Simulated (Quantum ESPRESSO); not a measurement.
# LiF (Griceite): phonons by linear response, part 4 of 5

How does LiF (Griceite) vibrate, and is this structure a minimum?

Quantum ESPRESSO 7.5; DFT PBE, scalar-relativistic, plane waves, PseudoDojo norm-conserving pseudopotentials.

So far. Step 9 (Modes with the sum rule): The rule moves no optical mode by more than 0.2 cm⁻¹. Step 13 (Modes along a direction of q (1 0 0)): The field moves one mode, from 270 to 623 cm⁻¹; the others stay.

**16. Zone-centre response, volume × 0.97**

Contents of ph.in:

```
phonons
&INPUTPH
  prefix = 'x'
  outdir = './tmp'
  fildyn = 's.dyn'
  tr2_ph = 1.0d-18
  epsil  = .true.
/
0.000000000000 0.000000000000 0.000000000000
```

The run is started by

```sh
> OMP_NUM_THREADS=1 mpirun -n 4 ph.x -nk 4 -in ph.in > ph.out
```

Output:

```text
[banners, grids, parts of the stress and lines that vanish by symmetry left out]
[banner, memory and clock lines left out]
Program PHONON v.7.5

     ./tmp/x.save/

     IMPORTANT: XC functional enforced from input :
     Exchange-correlation= PBE
                           (   1   4   3   4   0   0   0)
     Any further DFT definition will be discarded
     Please, verify this is what you really want

     G-vector sticks info

     Reading collected, re-writing distributed wavefunctions in ./tmp/

     Number and degeneracy of irreps per q-point
       N         xq(1)         xq(2)         xq(3)   N irreps
       1   0.000000000   0.000000000   0.000000000       2
        3   3

     Calculation of q =    0.0000000   0.0000000   0.0000000

     phonons

     bravais-lattice index     =            0
     lattice parameter (alat)  =       5.3720  a.u.
     unit-cell volume          =     109.6238 (a.u.)^3
     number of atoms/cell      =            2
     number of atomic types    =            2
     kinetic-energy cut-off    =      92.0000  Ry
     charge density cut-off    =     368.0000  Ry
     convergence threshold     =      1.0E-18
     beta                      =       0.7000
     number of iterations used =            4
     Exchange-correlation= PBE
                           (   1   4   3   4   0   0   0)

     celldm(1)=    5.37205  celldm(2)=    0.00000  celldm(3)=    0.00000
     celldm(4)=    0.00000  celldm(5)=    0.00000  celldm(6)=    0.00000

     crystal axes: (cart. coord. in units of alat)
               a(1) = ( -0.7071  0.0000  0.7071 )
               a(2) = (  0.0000  0.7071  0.7071 )
               a(3) = ( -0.7071  0.7071  0.0000 )

     reciprocal axes: (cart. coord. in units 2 pi/alat)
               b(1) = ( -0.7071 -0.7071  0.7071 )
               b(2) = (  0.7071  0.7071  0.7071 )
               b(3) = ( -0.7071  0.7071 -0.7071 )

     Atoms inside the unit cell:

     Cartesian axes

     site n.  atom      mass           positions (alat units)
        1  Li      6.9400   tau(    1) = (    0.00000    0.00000    0.00000  )
        2  F      18.9984   tau(    2) = (   -0.70711    0.70711    0.70711  )

     Computing dynamical matrix for
                    q = (   0.0000000   0.0000000   0.0000000 )

     49 Sym.Ops. (with q -> -q+G )

     G cutoff =  269.0097  (  13107 G-vectors)     FFT grid: ( 36, 36, 36)
     number of k points=    72
                       cart. coord. in units 2pi/alat
        k(    1) = (   0.0000000   0.0000000   0.0000000), wk =   0.0011574
        k(    2) = (  -0.0589256   0.0589256  -0.0589256), wk =   0.0092593
        k(    3) = (  -0.1178511   0.1178511  -0.1178511), wk =   0.0092593
        [... further k-points left out ...]

     PseudoPot. # 1 for Li read from file:
     ./pseudo/Li.upf
     Pseudo is Norm-conserving, Zval =  3.0
     Using radial grid of 1944 points,  4 beta functions with:
                l(1) =   0
                l(2) =   0
                l(3) =   1
                l(4) =   1

     PseudoPot. # 2 for F  read from file:
     ./pseudo/F.upf
     Pseudo is Norm-conserving + core correction, Zval =  7.0
     Using radial grid of  832 points,  5 beta functions with:
                l(1) =   0
                l(2) =   0
                l(3) =   1
                l(4) =   1
                l(5) =   2

     Mode symmetry, O_h (m-3m)  point group:

     Electric field:
     Dielectric constant
     Born effective charges as d Force / d E

     Atomic displacements:
     There are    2 irreducible representations

     Representation     1      3 modes -  To be done

     Representation     2      3 modes -  To be done

     Alpha used in Ewald sum =   2.8000

     Electric Fields Calculation

      iter #   1   av.it.:   5.7
      thresh= 1.000E-02 alpha_mix =  0.700 |ddv_scf|^2 =  2.510E-08

      iter #   2   av.it.:  10.0
      thresh= 1.584E-05 alpha_mix =  0.700 |ddv_scf|^2 =  2.242E-09

      iter #   3   av.it.:   9.1
      thresh= 4.735E-06 alpha_mix =  0.700 |ddv_scf|^2 =  3.714E-11

      iter #   4   av.it.:   9.2
      thresh= 6.094E-07 alpha_mix =  0.700 |ddv_scf|^2 =  2.410E-13

      iter #   5   av.it.:  10.5
      thresh= 4.909E-08 alpha_mix =  0.700 |ddv_scf|^2 =  5.654E-16

      iter #   6   av.it.:   9.9
      thresh= 2.378E-09 alpha_mix =  0.700 |ddv_scf|^2 =  5.696E-18

      iter #   7   av.it.:  10.2
      thresh= 2.387E-10 alpha_mix =  0.700 |ddv_scf|^2 =  1.860E-19

     End of electric fields calculation

          Dielectric constant in cartesian axis

          (       2.052832494       0.000000000      -0.000000000 )
          (       0.000000000       2.052832494       0.000000000 )
          (      -0.000000000       0.000000000       2.052832494 )

          Effective charges (d Force / dE) in cartesian axis without acoustic sum rule applied (asr)

           atom    1  Li    Mean Z*:        1.05154
      Ex  (        1.05154       -0.00000        0.00000 )
      Ey  (       -0.00000        1.05154       -0.00000 )
      Ez  (        0.00000       -0.00000        1.05154 )
           atom    2  F     Mean Z*:       -1.05155
      Ex  (       -1.05155       -0.00000        0.00000 )
      Ey  (        0.00000       -1.05155       -0.00000 )
      Ez  (        0.00000       -0.00000       -1.05155 )

          Effective charges Sum: Mean:       -0.00001
             -0.00001       -0.00000        0.00000
             -0.00000       -0.00001       -0.00000
              0.00000       -0.00000       -0.00001

          Effective charges (d Force / dE) in cartesian axis with asr applied:
           atom    1  Li    Mean Z*:        1.05154
      E*x (        1.05154       -0.00000       -0.00000 )
      E*y (       -0.00000        1.05154        0.00000 )
      E*z (       -0.00000        0.00000        1.05154 )
           atom    2  F     Mean Z*:       -1.05154
      E*x (       -1.05154        0.00000        0.00000 )
      E*y (        0.00000       -1.05154       -0.00000 )
      E*z (        0.00000       -0.00000       -1.05154 )

     Representation #   1 modes #   1   2   3

     Self-consistent Calculation

      iter #   1   av.it.:   7.0
      thresh= 1.000E-02 alpha_mix =  0.700 |ddv_scf|^2 =  1.789E-06

      iter #   2   av.it.:  10.9
      thresh= 1.337E-04 alpha_mix =  0.700 |ddv_scf|^2 =  2.528E-09

      iter #   3   av.it.:  10.9
      thresh= 5.028E-06 alpha_mix =  0.700 |ddv_scf|^2 =  1.670E-10

      iter #   4   av.it.:  11.2
      thresh= 1.292E-06 alpha_mix =  0.700 |ddv_scf|^2 =  1.456E-12

      iter #   5   av.it.:  10.7
      thresh= 1.207E-07 alpha_mix =  0.700 |ddv_scf|^2 =  1.231E-14

      iter #   6   av.it.:  10.7
      thresh= 1.110E-08 alpha_mix =  0.700 |ddv_scf|^2 =  1.286E-16

      iter #   7   av.it.:  10.4
      thresh= 1.134E-09 alpha_mix =  0.700 |ddv_scf|^2 =  4.295E-18

      iter #   8   av.it.:  10.7
      thresh= 2.072E-10 alpha_mix =  0.700 |ddv_scf|^2 =  1.213E-20

     End of self-consistent calculation

     Convergence has been achieved

     Representation #   2 modes #   4   5   6

     Self-consistent Calculation

      iter #   1   av.it.:   5.0
      thresh= 1.000E-02 alpha_mix =  0.700 |ddv_scf|^2 =  1.757E-07

      iter #   2   av.it.:   9.9
      thresh= 4.191E-05 alpha_mix =  0.700 |ddv_scf|^2 =  7.653E-09

      iter #   3   av.it.:  10.5
      thresh= 8.748E-06 alpha_mix =  0.700 |ddv_scf|^2 =  6.905E-11

      iter #   4   av.it.:  10.0
      thresh= 8.310E-07 alpha_mix =  0.700 |ddv_scf|^2 =  3.072E-12

      iter #   5   av.it.:   9.9
      thresh= 1.753E-07 alpha_mix =  0.700 |ddv_scf|^2 =  1.632E-14

      iter #   6   av.it.:  10.6
      thresh= 1.278E-08 alpha_mix =  0.700 |ddv_scf|^2 =  5.868E-17

      iter #   7   av.it.:  10.2
      thresh= 7.660E-10 alpha_mix =  0.700 |ddv_scf|^2 =  5.306E-18

      iter #   8   av.it.:  10.7
      thresh= 2.303E-10 alpha_mix =  0.700 |ddv_scf|^2 =  2.367E-20

     End of self-consistent calculation

     Convergence has been achieved

     Number of q in the star =    1
     List of q in the star:
          1   0.000000000   0.000000000   0.000000000

          Dielectric constant in cartesian axis

          (       2.052832494       0.000000000      -0.000000000 )
          (       0.000000000       2.052832494       0.000000000 )
          (      -0.000000000       0.000000000       2.052832494 )

          Effective charges (d Force / dE) in cartesian axis without acoustic sum rule applied (asr)

           atom    1  Li    Mean Z*:        1.05154
      Ex  (        1.05154       -0.00000        0.00000 )
      Ey  (       -0.00000        1.05154       -0.00000 )
      Ez  (        0.00000       -0.00000        1.05154 )
           atom    2  F     Mean Z*:       -1.05155
      Ex  (       -1.05155       -0.00000        0.00000 )
      Ey  (        0.00000       -1.05155       -0.00000 )
      Ez  (        0.00000       -0.00000       -1.05155 )

          Effective charges Sum: Mean:       -0.00001
             -0.00001       -0.00000        0.00000
             -0.00000       -0.00001       -0.00000
              0.00000       -0.00000       -0.00001

          Effective charges (d Force / dE) in cartesian axis with asr applied:
           atom    1  Li    Mean Z*:        1.05154
      E*x (        1.05154       -0.00000       -0.00000 )
      E*y (       -0.00000        1.05154        0.00000 )
      E*z (       -0.00000        0.00000        1.05154 )
           atom    2  F     Mean Z*:       -1.05154
      E*x (       -1.05154        0.00000        0.00000 )
      E*y (        0.00000       -1.05154       -0.00000 )
      E*z (        0.00000       -0.00000       -1.05154 )

     Diagonalizing the dynamical matrix

     q = (    0.000000000   0.000000000   0.000000000 )

 **************************************************************************
     freq (    1) =      -0.225572 [THz] =      -7.524286 [cm-1]
     freq (    2) =      -0.225572 [THz] =      -7.524286 [cm-1]
     freq (    3) =      -0.225572 [THz] =      -7.524286 [cm-1]
     freq (    4) =       8.883065 [THz] =     296.307150 [cm-1]
     freq (    5) =       8.883065 [THz] =     296.307150 [cm-1]
     freq (    6) =       8.883065 [THz] =     296.307150 [cm-1]
 **************************************************************************

     Mode symmetry, O_h (m-3m)  point group:

     freq (   1-   3) =         -7.5  [cm-1]   --> T_1u G_15  G_4- I
     freq (   4-   6) =        296.3  [cm-1]   --> T_1u G_15  G_4- I
```

Wall time 75 s (4 MPI ranks of Intel Xeon Platinum 8375C at 2.90GHz (Ice Lake), shared host); 5 min of CPU time.

This step gave:

- largest acoustic frequency at the zone centre before the sum rule: -7.52 cm⁻¹
- highest optical zone-centre mode (no LO-TO term): 296.3 cm⁻¹
- lowest optical zone-centre mode: 296.3 cm⁻¹
- mean high-frequency dielectric constant: 2.053
- largest Born charge in size (third of the trace): 1.052 e

Born charge (rows field, columns displacement), before the sum rule (e), principal values of the symmetric part by kind of site:

```csv
atom,atoms with these values,low,middle,high,mean
Li1,1,1.05,1.05,1.05,1.05
F2,1,-1.05,-1.05,-1.05,-1.05
```

In full for Li1:

```
1.05 0.00 0.00
0.00 1.05 0.00
0.00 0.00 1.05
```

High-frequency dielectric tensor:

```
2.05 0.00 0.00
0.00 2.05 0.00
0.00 0.00 2.05
```

The highest optical mode without the LO-TO term lies at 296.3 cm⁻¹.

**17. Self-consistent run for the response, volume × 1.03**

Contents of scf.in:

```
&CONTROL
  calculation = 'scf'
  prefix      = 'x'
  outdir      = './tmp'
  pseudo_dir  = './pseudo'
  tprnfor     = .true.
  tstress     = .true.
/
&SYSTEM
  ibrav       = 0
  nat         = 2
  ntyp        = 2
  ecutwfc     = 92.0
  occupations = 'fixed'
  nbnd        = 7
/
&ELECTRONS
  conv_thr         = 1.0d-12
  mixing_beta      = 0.7
  electron_maxstep = 100
/
ATOMIC_SPECIES
 Li      6.9400  Li.upf
 F      18.9984  F.upf
CELL_PARAMETERS angstrom
    -2.050758821    0.000000000    2.050758821
     0.000000000    2.050758821    2.050758821
    -2.050758821    2.050758821    0.000000000
ATOMIC_POSITIONS crystal
 Li     0.000000000   0.000000000   0.000000000
 F      0.500000000   0.500000000   0.500000000
K_POINTS automatic
 12 12 12 0 0 0
```

The run is started by

```sh
> OMP_NUM_THREADS=1 mpirun -n 4 pw.x -nk 4 -in scf.in > scf.out
```

Output:

```text
[banners, grids, parts of the stress and lines that vanish by symmetry left out]
[banner, memory and clock lines left out]
Program PWSCF v.7.5

[...]
kinetic-energy cutoff     =      92.0000  Ry
     charge density cutoff     =     368.0000  Ry
     scf convergence threshold =      1.0E-12
[...]
Exchange-correlation= PBE
                           (   1   4   3   4   0   0   0)
[...]
48 Sym. Ops., with inversion, found
[...]
number of k points=    72
[...]
End of self-consistent calculation
[...]
highest occupied, lowest unoccupied level (ev):     0.4901    9.1363
!    total energy              =     -63.98228912 Ry
[...]
convergence has been achieved in  12 iterations
[...]
atom    1 type  1   force =    -0.00000000   -0.00000000    0.00000000
     atom    2 type  2   force =     0.00000000    0.00000000   -0.00000000
     Total force =     0.000000     Total SCF correction =     0.000000
[...]
total   stress  (Ry/bohr**3)                   (kbar)     P=      -18.84
[...]
XML data file, charge density, pseudopotentials, collected wavefunctions
```

The job ended after 6.7 s (4 MPI ranks; 26 s of CPU time).

Numbers from this step:

- volume per atom: 8.625 Å³
- pressure: -1.884 GPa
- gap on the k-mesh: 8.646 eV

(Part 4 of 5 ends here.)

[Host names and launcher messages were left out of these logs when they were recorded.]

[Logs are printed without paths, hosts, clocks, repeated set-up lines and the standing remarks that a program may print on its own settings, such as how far it seeks lower states.]

[Hosts, paths, dates, database ids (printed as entryN), source tags and the programs' standing remarks are cut or masked in the printed files.]
